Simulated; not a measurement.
All numbers below come from DFT PBE, scalar-relativistic, plane waves, PAW. Settings: cutoff 420 eV, Γ-centred meshes spaced at most about 0.3 Å⁻¹ (2π included), Gaussian smearing. No spin polarisation.

Temperature and zero-point effects are left out.

Two forms of Al5BN6 were relaxed alike.

1.

```xyz
12
Lattice="2.8528 0.0000 0.0000 0.0000 2.8528 0.0000 0.0000 0.0000 11.8384" Properties=species:S:1:pos:R:3 pbc="T T T"
Al    0.0000    0.0000   10.0097
Al    0.0000    0.0000    1.8287
Al    1.4264    1.4264    3.8652
Al    0.0000    0.0000    5.9192
Al    1.4264    1.4264    7.9733
B     1.4264    1.4264    0.0000
N     0.0000    0.0000    0.0000
N     1.4264    1.4264    1.7839
N     0.0000    0.0000    3.8729
N     1.4264    1.4264    5.9192
N     0.0000    0.0000    7.9656
N     1.4264    1.4264   10.0546
```

2.

```xyz
12
Lattice="3.2388 0.0000 0.0000 -1.6194 2.8049 0.0000 0.0000 0.0000 12.4992" Properties=species:S:1:pos:R:3 pbc="T T T"
Al    0.0000    1.8699   10.5594
Al    0.0000    1.8699    1.9399
Al    0.0000    1.8699    6.2496
Al    1.6194    0.9350    4.1074
Al    1.6194    0.9350    8.3919
B     1.6194    0.9350    0.0000
N     0.0000    1.8699    0.0000
N     0.0000    1.8699    4.1045
N     0.0000    1.8699    8.3948
N     1.6194    0.9350   10.5722
N     1.6194    0.9350    1.9270
N     1.6194    0.9350    6.2496
```

Question: Which form is favoured at zero pressure, and by what margin per atom?

Answer: Cell 2 is lower, by 99 meV/atom. Cell 1 has Al and B ordered on rock salt sites, space group P4/mmm (No. 123), 8.0 Å³/atom and a gap of 2.49 eV on its mesh; cell 2 has space group P-6m2 (No. 187), 9.5 Å³/atom and a gap of 2.49 eV. Counting B or N atoms around Al (for each partner element, those within 1.25 times its shortest distance or 1.15 times the sum of covalent radii, where it is the nearest in units of that sum or under 1.3; a plus sign parts groups by distance over the sum of covalent radii; a slash parts the counts of unlike sites), cell 1 has Al 6 and cell 2 has Al 3+2/5. The lower one is the more open, so pressure narrows the difference. In cell 1, Al on a site of symmetry 4mm has 1 N at 1.83 Å and 5 N at 2.02–2.04 Å; B is surrounded by 2 N at 1.78 Å and 4 N at 2.02 Å; around N on a site of symmetry 4/mmm lie 2 Al at 1.83 Å and 4 B at 2.02 Å; 5 more sites not described. In cell 2, Al on a site of symmetry 3m has 4 N at 1.87–1.94 Å and 1 N at 2.16 Å; B is surrounded by 5 N at 1.87–1.93 Å; around N on a site of symmetry -6m2 lie 3 B at 1.87 Å and 2 Al at 1.94 Å; 5 more sites not described. Both come from invented guesses.

Kohn–Sham gaps at this level usually fall short of measured ones. Cells relaxed within their symmetry can be saddle points.
